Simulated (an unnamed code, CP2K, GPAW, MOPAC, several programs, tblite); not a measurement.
## What each method gives for SnGeTe2 (ordering on rocksalt)

SnGeTe2, ordered on the rocksalt lattice (R-3m) with 4 atoms a cell, relaxed with r2SCAN in the unnamed code, was computed with several methods. It is trigonal, R-3m (No. 166); conventional cell a = 4.362 Å, c = 21.444 Å, 29.44 Å³ an atom. Ge has 6 Te at 3.02 Å; Sn has 6 Te at 3.16 Å; Te has 3 Ge at 3.02 Å and 3 Sn at 3.16 Å. These are computed values for a spin-unpolarised cell that may be hypothetical; none is a measurement.

```xyz
4
Lattice="2.1810 1.2592 7.1479 -2.1810 1.2592 7.1479 0.0000 -2.5184 7.1479" Properties=species:S:1:pos:R:3 pbc="T T T"
Ge    2.1810    1.2592    7.1479
Sn    0.0000    0.0000   10.7219
Te    0.0000    0.0000    5.4852
Te    0.0000    0.0000   15.9586
```

Gaps and times are for a single point on this cell; volume and bulk modulus come from each method's own relaxation or energy curve at fixed shape, which is too stiff where a cell has free coordinates or axes. Times are rough, from shared hosts (Arm Neoverse V1), and each method has its own mesh and cell size. A double dagger marks a value from a curve with shape and coordinates held. A star marks a curve whose lowest point is an end point. PM6 (MOPAC), PM7 (MOPAC), GFN1-xTB (tblite) treat a cluster of cells at its zone centre, which samples few k points: where these miss a band edge, the gap comes out too large for that reason alone. Gaps from k meshes are read at a limited set of points (mesh, symmetry points, PBE's band edges), so each method's own least gap may be somewhat smaller. xTB and the PM methods were fitted mostly to molecules, and can miss a solid's gap by electronvolts. Minimal bases can be far off for gaps. Curves at held shape can't give the bulk modulus of a layered or molecular crystal, so none is listed. GLLB-SC's gap includes the derivative discontinuity. d marks a direct gap, i an indirect one (no mark: not told apart), a dash a value that wasn't computed or didn't pass its checks.

```tsv
method	kind	gap (eV)	own volume (Å³/atom)	bulk modulus (GPa)	atoms computed	processor time
light PBE (260 eV and a coarse mesh)	light plane-wave	0.23 i	–	–	4	2.5 s
PBE/single zeta (GPAW)	small basis	0.22 i	–	–	4	–
GFN1-xTB (tblite)	tight binding	0	–	–	108	–
PM6 (MOPAC)	semi-empirical	2.43	–	–	108	–
PBE	semilocal	0.23 i	29.97	–	4	17 s
PBE/SZV (CP2K)	small basis	0.35 i	32.70*‡	–	4	–
PM7 (MOPAC)	semi-empirical	4.41	–	–	108	–
r2SCAN	semilocal	0.25 i	29.44	–	4	42 s
PBE/DZVP (CP2K)	small basis	0.25 i	30.48‡	–	4	–
GLLB-SC (GPAW)	model potential	0.52	–	–	4	–
```

Against r2SCAN (0.25 eV) and with closed or daggered gaps left aside, the nearest gap at the points sampled is that of PBE/DZVP (CP2K) (0.00 eV) and the farthest that of PM7 (MOPAC) (+4.16 eV). r2SCAN is only a yardstick of convenience: semilocal gaps usually lie below measured ones, which GLLB-SC and hybrids aim to mend.

Volumes against r2SCAN's: PBE +1.8 %.

Runs without a result: GFN2-xTB (tblite) (single point).

Spin-orbit coupling is left out, which matters wherever the heavy atoms make up the band edges.
